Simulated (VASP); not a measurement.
Re (an interface model): single point with PBE

Crystal: Re (an interface model).

```xyz
18
Lattice="2.7758 0.0000 0.0000 -1.3879 2.4039 0.0000 0.0000 0.0000 40.3283" Properties=species:S:1:pos:R:3 pbc="T T T"
Re    0.0000    0.0000    0.0001
Re    0.0000    1.6026    2.2483
Re    0.0000    0.0000    4.4817
Re    0.0000    1.6026    6.7206
Re    0.0000    0.0000    8.9540
Re    0.0000    1.6026   11.2022
Re    1.3879    0.8013   13.4429
Re    0.0000    0.0000   15.6911
Re    1.3879    0.8013   17.9244
Re    0.0000    0.0000   20.1634
Re    1.3879    0.8013   22.3967
Re    0.0000    0.0000   24.6450
Re    0.0000    1.6026   26.8857
Re    1.3879    0.8013   29.1339
Re    0.0000    1.6026   31.3672
Re    1.3879    0.8013   33.6062
Re    0.0000    1.6026   35.8395
Re    1.3879    0.8013   38.0877
```

The cell was built by a generator and needn't be a form met in nature.

```yaml
Program: VASP 6.6.1
Task: single point
Functional: PBE
Potentials_or_basis: VASP PAW PBE potentials, release 64 (Re)
Cutoff: 520 eV
k_mesh: 19 × 19 × 2
Occupations: methfessel-paxton, width 0.1 eV
Spin: no spin polarisation
```

```yaml
Pressure: -0.4 GPa
Largest_force: 0.008 eV/Å
Band_gap_on_the_k_mesh: none (metal or under the smearing width)
```

Forces in eV/Å, atoms in the order of the input:
```
Re   0.000  0.000 -0.003
Re   0.000  0.000  0.006
Re   0.000  0.000 -0.008
Re   0.000  0.000  0.008
Re   0.000  0.000 -0.006
Re   0.000  0.000  0.003
Re   0.000  0.000 -0.003
Re   0.000  0.000  0.006
Re   0.000  0.000 -0.008
Re   0.000  0.000  0.008
Re   0.000  0.000 -0.006
Re   0.000  0.000  0.003
Re   0.000  0.000 -0.003
Re   0.000  0.000  0.006
Re   0.000  0.000 -0.008
Re   0.000  0.000  0.008
Re   0.000  0.000 -0.006
Re   0.000  0.000  0.003
```

Stress tensor (GPa, compression positive):
```
-0.55  0.00  0.00
 0.00 -0.55  0.00
 0.00  0.00 -0.01
```

Levels at points of the mesh, in eV from the Fermi level:
| k point | band 59 | band 60 | band 61 | band 62 | band 63 | band 64 | band 65 | band 66 |
| --- | --- | --- | --- | --- | --- | --- | --- | --- |
| (0.00, 0.00, 0.00) | -1.37 | -1.22 | -1.22 | -0.98 | -0.98 | -0.89 | -0.89 | -0.89 |
| (0.00, 0.00, 0.50) | -1.27 | -1.27 | -1.27 | -1.27 | -0.94 | -0.94 | -0.94 | -0.94 |

It took 37 min on 4 MPI ranks on Intel(R) Xeon(R) Platinum 8488C (Sapphire Rapids), on a shared host, peak memory 1.2 GiB a rank.

Spin-orbit coupling is left out, which matters for the levels of Re.
